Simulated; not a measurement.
Method: DFT PBE, scalar-relativistic, plane waves, PAW. Cutoff 420 eV, Γ-centred meshes of about 0.25 Å⁻¹ or finer for metals and 0.3 Å⁻¹ for insulators (2π included), Gaussian smearing. No spin polarisation.

All energies are static (0 K, no zero-point motion).

Two forms of LiBe4 were relaxed alike.

A. Space group R-3m (No. 166), trigonal, a = 3.654 Å, c = 11.211 Å. Around Li lie 8 Be at 2.26 Å and 6 Be at 2.58 Å; around Be on its first site lie 5 Be at 2.10–2.30 Å, 3 Li at 2.26 Å and 6 Be at 2.55–2.67 Å; Be on its second site has 7 Be at 2.21–2.30 Å, 1 Li at 2.26 Å, 3 Be at 2.55 Å and 3 Li at 2.58 Å.

B. Space group R-3m (No. 166), trigonal, a = 3.677 Å, c = 22.213 Å. Around Li lie 7 Be at 2.19–2.35 Å, 1 Li at 2.34 Å and 6 Be at 2.57–2.66 Å; Be on its first site has 2 Be at 2.15–2.16 Å, 3 Li at 2.19 Å, 3 Be at 2.30 Å, 3 Be at 2.49 Å and 3 Be at 2.78 Å; Be on its second site has 5 Be at 2.15–2.29 Å, 3 Li at 2.25 Å, 3 Be at 2.49 Å and 3 Li at 2.66 Å; Be on its third site is surrounded by 8 Be at 2.18–2.31 Å, 3 Be at 2.48 Å and 3 Li at 2.57 Å; Be on its fourth site is surrounded by 4 Be at 2.15–2.16 Å, 3 Be at 2.31 Å, 1 Li at 2.35 Å, 3 Be at 2.48 Å and 3 Be at 2.78 Å.

Problem. Which would you expect to be lower, and how large is the difference?

Solution. They are level within the accuracy (4 meV/atom apart, with A the lower in these runs). A has Li and Be ordered on bcc sites, space group R-3m (No. 166), 8.6 Å³/atom and no gap on its mesh; B has Li and Be ordered on bcc sites, space group R-3m (No. 166), 8.7 Å³/atom and no gap. Counting all near atoms (those within 1.25 times the shortest distance at each site; a plus sign parts nearer from farther groups; a slash parts the counts of unlike sites), A has Li 8+6, Be 8+3/8+6 and B has Li 14, Be 11/14. Even the lower one lies +0.10 eV/atom against the reference forms of the elements (uncorrected), so neither is stable at this level. Both come from trial cells of a structure search.

For metals, differences of a few meV/atom aren't resolved. With atoms moved at random, A and B came back.

Wall times, where recorded: PBE cell relaxation (2 runs, 5 to 10 atoms), 24 to 28 s each on one thread; PBE phonon run, 2.8 min on 3 threads. They ran on Arm Neoverse V1. Launch command of the longest: `dft run input.yaml --threads 3 --pin off --max-ram 7680MiB --backend cpu --events-out ev --progress --plain --runs-dir out`. This isn't a like-for-like benchmark. The hosts were shared, so the times are rough. The program was a development build.
